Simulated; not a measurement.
Input, command and steps of a relaxation.

```yaml
crystal:
  lattice:
    - [4.340302139, 0.0, 0.0]
    - [0.0, 4.340302139, 0.0]
    - [0.0, 0.0, 4.340302139]
  atoms:
    - { symbol: Te, position: [0.0, 0.0, 0.0] }
    - { symbol: F, position: [0.5, 0.0, 0.0] }
    - { symbol: F, position: [0.0, 0.5, 0.0] }
    - { symbol: F, position: [0.0, 0.0, 0.5] }
basis:
  ecutwfc: 420
kpoints:
  mp_grid: { grid: [4, 4, 4] }
hamiltonian:
  xc: pbe
scf:
  occupations: { method: gaussian, width: 0.1 }
  lower_state_search: "off"
output:
  forces: true
  stress: true
  eigenvalues: true
relax:
  adjacent_minimum: "off"
  f_tol: 0.04
  max_steps: 70
  cell: { stress_tol: 0.4 }
```

```bash
dft run input.yaml --threads 1 --pin off --max-ram 2560MiB --backend cpu --events-out ev --progress --plain --runs-dir out
```

Method: DFT PBE, scalar-relativistic, plane waves, PAW.

Of 6 frames 6 are shown, positions in Å and forces in eV/Å; the SCF threshold varies from step to step. Steps run on the plane waves of an earlier cell, with a Pulay correction in the pressure. The basis is chosen afresh for the last frame, the zero of the energies, and at times for earlier ones too; energy and pressure step there, also at an unchanged geometry. Here that happened at step 4 (-9 meV/atom, 0.7 GPa); the frames before carry an error of that size.

```xyz
4
Lattice="4.3403 0.0000 0.0000 0.0000 4.3403 0.0000 0.0000 0.0000 4.3403" Properties=species:S:1:pos:R:3:forces:R:3 pbc="T T T" step=1 free_energy_over_end_meV_per_atom=42.82 pressure_GPa=7.50
Te    0.0000    0.0000    0.0000    0.0000    0.0000    0.0000
F     2.1702    0.0000    0.0000    0.0000    0.0000    0.0000
F     0.0000    2.1702    0.0000    0.0000    0.0000    0.0000
F     0.0000    0.0000    2.1702    0.0000    0.0000    0.0000
4
Lattice="4.4856 0.0000 0.0000 0.0000 4.4856 0.0000 0.0000 0.0000 4.4856" Properties=species:S:1:pos:R:3:forces:R:3 pbc="T T T" step=2 free_energy_over_end_meV_per_atom=11.81 pressure_GPa=-1.33
Te    0.0000    0.0000    0.0000    0.0000    0.0000    0.0000
F     2.2428    0.0000    0.0000    0.0000    0.0000    0.0000
F     0.0000    2.2428    0.0000    0.0000    0.0000    0.0000
F     0.0000    0.0000    2.2428    0.0000    0.0000    0.0000
4
Lattice="4.4625 0.0000 0.0000 0.0000 4.4625 0.0000 0.0000 0.0000 4.4625" Properties=species:S:1:pos:R:3:forces:R:3 pbc="T T T" step=3 free_energy_over_end_meV_per_atom=9.31 pressure_GPa=-0.12
Te    0.0000    0.0000    0.0000    0.0000    0.0000    0.0000
F     2.2312    0.0000    0.0000    0.0000    0.0000    0.0000
F     0.0000    2.2312    0.0000    0.0000    0.0000    0.0000
F     0.0000    0.0000    2.2312    0.0000    0.0000    0.0000
4
Lattice="4.4625 0.0000 0.0000 0.0000 4.4625 0.0000 0.0000 0.0000 4.4625" Properties=species:S:1:pos:R:3:forces:R:3 pbc="T T T" step=4 free_energy_over_end_meV_per_atom=0.52 pressure_GPa=0.61
Te    0.0000    0.0000    0.0000    0.0000    0.0000    0.0000
F     2.2312    0.0000    0.0000    0.0000    0.0000    0.0000
F     0.0000    2.2312    0.0000    0.0000    0.0000    0.0000
F     0.0000    0.0000    2.2312    0.0000    0.0000    0.0000
4
Lattice="4.4740 0.0000 0.0000 0.0000 4.4740 0.0000 0.0000 0.0000 4.4740" Properties=species:S:1:pos:R:3:forces:R:3 pbc="T T T" step=5 free_energy_over_end_meV_per_atom=0.63 pressure_GPa=0.08
Te    0.0000    0.0000    0.0000    0.0000    0.0000    0.0000
F     2.2370    0.0000    0.0000    0.0000    0.0000    0.0000
F     0.0000    2.2370    0.0000    0.0000    0.0000    0.0000
F     0.0000    0.0000    2.2370    0.0000    0.0000    0.0000
4
Lattice="4.4740 0.0000 0.0000 0.0000 4.4740 0.0000 0.0000 0.0000 4.4740" Properties=species:S:1:pos:R:3:forces:R:3 pbc="T T T" step=6 free_energy_over_end_meV_per_atom=0.00 pressure_GPa=0.09
Te    0.0000    0.0000    0.0000    0.0000    0.0000    0.0000
F     2.2370    0.0000    0.0000    0.0000    0.0000    0.0000
F     0.0000    2.2370    0.0000    0.0000    0.0000    0.0000
F     0.0000    0.0000    2.2370    0.0000    0.0000    0.0000
```

The start puts this composition into another compound's structure type, which needn't suit it. At the end the space group is Pm-3m (tolerance 0.05 Å).

Time: 4.5 s on 1 thread of Intel(R) Xeon(R) 6975P-C (Granite Rapids) (shared host), peak memory 0.37 GiB.

The k mesh is coarse. The cell has an odd number of electrons and was run without spin polarisation, which forces a half-filled band: energy, forces and stress belong to that artificial state.